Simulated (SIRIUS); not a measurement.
TePt:

```
Pt Te
1.0
     3.55919    0.00000    0.00000
     0.00000    3.55919    0.00000
     0.00000    0.00000    3.55919
Pt Te
1 1
Cartesian
  0.0000 0.0000 0.0000
  1.7796 1.7796 1.7796
```

Measurements of this composition are mostly on another form, of space group No. 166.

Base run:

* Program: SIRIUS 7.10.0
* Functional: WC
* Potentials or basis: PseudoDojo 0.4.1 PBE standard (scalar relativistic)
* Cutoff: 1152 eV
* Density cutoff: 4606 eV
* k mesh: 7 × 7 × 7
* Occupations: fermi-dirac, width 0.05 eV
* Spin: no spin polarisation

Its results: band gap on the k mesh none (metal or under the smearing width); pressure -13.7 GPa.

Question: The run is repeated on the same cell with these changes: functional from WC to PBEsol; libxc names from ["XC_GGA_X_WC", "XC_GGA_C_PBE"] to ["XC_GGA_X_PBE_SOL", "XC_GGA_C_PBE_SOL"]. What comes out?

Answer: Band gap on the k mesh none (metal or under the smearing width); pressure -14.4 GPa.

Caveats: the potentials were made for another functional, which shifts forces and pressure.

Wall time of the runs with 2 atoms in the input: WC single point, 52 s; PBEsol single point, 56 s. They ran on one thread of Arm Neoverse V2. Each time covers all that its run computed. The hosts were shared with other jobs.
